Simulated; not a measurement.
Computed with DFT PBE, scalar-relativistic, plane waves, PAW. Settings: cutoff 420 eV, Γ-centred meshes spaced at most about 0.3 Å⁻¹, and about 0.25 Å⁻¹ or finer for metals (2π included), Gaussian smearing. No spin polarisation.

All energies are static (0 K, no zero-point motion).

Question: Order these relaxed structures of Sc3S5 by energy, lowest first, with the energy over the lowest of them.
A.

Space group R-3m:H (No. 166). a = 3.740 Å, b = 3.740 Å, c = 47.206 Å, α = 90.00°, β = 90.00°, γ = 120.00°
```tsv
atom	site	symmetry	x	y	z
Sc	6c	3m	0.3333	0.6667	0.9640
Sc	3b	-3m	0.6667	0.3333	0.8333
S	6c	3m	0.6667	0.3333	0.9382
S	3a	-3m	0.0000	0.0000	0.0000
S	6c	3m	0.3333	0.6667	0.8622
```

B.

Space group Cmcm (No. 63). a = 5.136 Å, b = 12.624 Å, c = 11.476 Å, α = 90.00°, β = 90.00°, γ = 90.00°
```tsv
atom	site	symmetry	x	y	z
Sc	8f	m..	0.5000	0.3448	0.4406
Sc	4c	m2m	0.0000	0.2034	0.2500
S	8f	m..	0.0000	0.0340	0.3727
S	8f	m..	0.0000	0.3200	0.4303
S	4c	m2m	0.5000	0.2405	0.2500
```

Answer: B (0 meV/atom), A (39 meV/atom). Counting S atoms around Sc (those within 1.25 times the shortest such distance or 1.15 times the sum of covalent radii, 1.27 where that leaves under three; a plus sign parts nearer from farther groups; a slash parts the counts of unlike sites): B has Sc 6; A has Sc 3+3/6. Both come from invented guesses.

Weakly bound directions are ill-defined at this level, which has no dispersion term (R-3m), and this can change margins and order among such cells. In R-3m an odd number of electrons in the primitive cell allows no gap without spin; a larger cell or a magnetic state could open one. A magnetic state wasn't ruled out in cells without spin, among them R-3m. Cells relaxed within their symmetry can be saddle points. Some candidate types were left out of the draw beforehand, so a known form may be missing.
